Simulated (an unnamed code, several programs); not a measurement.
LaBi built on the h-MgO prototype, relaxed with r2SCAN in the unnamed code (plane waves, PAW): the symmetry is P6_3/mmc (No. 194, hexagonal); a = 5.640 Å, c = 6.594 Å in the conventional setting, 45.41 Å³ an atom. Around La lie 5 Bi at 3.26–3.30 Å; around Bi lie 5 La at 3.26–3.30 Å. The cell was then scaled with its shape and fractional coordinates held, which makes it stiffer than a relaxed compression. (Calculated; spin-unpolarised; the phase may be known or hypothetical.)

| V (Å³/atom) | E (meV/atom) |
| --- | --- |
| 42.683 | 21.98 |
| 44.045 | 5.22 |
| 45.407 | 0.00 |
| 48.132 | 17.93 |

(1) Pass a cubic E = c₀ + c₁u + c₂u² + c₃u³, with u = V − 45.067 Å³, through these points.

(2) Where is the minimum, and what bulk modulus follows?

(3) Predict the energy and the pressure at the withheld volume, 46.769 Å³.

Answers

(1) c₀ = 0.31, c₁ = -1.843, c₂ = 2.794, c₃ = -0.1033 (meV and Å³).

(2) dE/du = 0 at u = +0.336, so V₀ = 45.40 Å³. B = V₀ d²E/dV² = 45.40 × (2c₂ + 6c₃u) = 45.40 × 5.379 = 244 meV/Å³, and 1 meV/Å³ is 0.16022 GPa: 39 GPa. A third-order Birch-Murnaghan fit to all five points gives 45.41 Å³ and 39 GPa.

(3) With u = +1.702: E ≈ 4.76 meV and P = −dE/dV ≈ -1.08 GPa. The run gives 4.71 meV and, from its stress, -1.08 GPa.

Time and hardware: 5 of the runs behind this (r2SCAN single point; inputs of 4 atoms) took 10 to 13 s of wall time each (median 13 s), on 2 threads of Intel Xeon Platinum 8259CL (Skylake/Cascade Lake). Launch command: `dft run input.yaml --threads 2 --pin off --max-ram 2764MiB --backend cpu --events-out ev --progress --plain --runs-dir out`. The hosts were shared, and the unnamed code was a development build.
